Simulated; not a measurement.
Runs of the program on Au. The structure is cubic, space group Pm-3m (No. 221). The conventional cell has a = 2.748 Å, b = 2.748 Å, c = 2.748 Å, α = 90.00°, β = 90.00°, γ = 90.00°. Au (site symmetry m-3m) has 6 Au at 2.75 Å as nearest neighbours. The cell was built by a generator and needn't be a form met in nature.

```csv
task,level,cell,smearing,gap on the mesh (eV),pressure (GPa),relaxed volume (Å³/atom)
relaxation of cell and atoms,PBE+D3(BJ),relaxed,fermi-dirac 0.05 eV,none,0.0,19.99
single point,PBE,as given,gaussian 0.026 eV,none,0.2,-
relaxation of cell and atoms,PBEsol+D4,relaxed,fermi-dirac 0.05 eV,none,0.0,19.14
relaxation of cell and atoms,RPBE+D4,relaxed,fermi-dirac 0.05 eV,none,0.0,19.86
relaxation of cell and atoms,revPBE+D3(BJ),relaxed,fermi-dirac 0.05 eV,none,0.0,19.73
relaxation of cell and atoms,RPBE+D3(BJ),relaxed,fermi-dirac 0.05 eV,none,0.0,(a)
relaxation of cell and atoms,revPBE+D4,relaxed,fermi-dirac 0.05 eV,none,0.0,(b)
relaxation of cell and atoms,PBEsol+D3(BJ),relaxed,fermi-dirac 0.05 eV,none,0.0,18.87
```

Alike in all rows: potentials or basis built-in PAW; no spin polarisation; k mesh 10 × 10 × 10; cutoff (eV) 420.

Problem. Fill in the values left out.

Solution. (a) 17.26; (b) 19.94.

Caveats: the plane-wave basis is chosen anew once the cell has moved, so the energies of steps on either side of that aren't comparable (some runs); pairwise dispersion overbinds metals, which lowers pressure and volume (some runs); the PAW data sets come from PBE, with cores solved anew for the run's functional, which leaves a small shift of forces and pressure (some runs); the volume moved by over 15 % (some runs).

A k mesh can miss the band edges, and the runs leave out spin-orbit coupling on Au.

A gap of «none» marks a metal or a gap under the smearing width.

Cost: 8 timed runs behind this took 0.48 to 3.1 s of wall time each (median 2.1 s), on 2 threads of Intel Xeon 6975P-C (Granite Rapids). Of these: PBE single point, 0.48 s; PBE+D3(BJ) cell relaxation, 1.8 s; PBEsol+D4 cell relaxation, 2.1 s; revPBE+D3(BJ) cell relaxation, 2.1 s; RPBE+D3(BJ) cell relaxation, 2.2 s; PBEsol+D3(BJ) cell relaxation, 3.1 s. Each time covers all that its run computed. The hosts were shared, so the times are rough. The program was a development build.
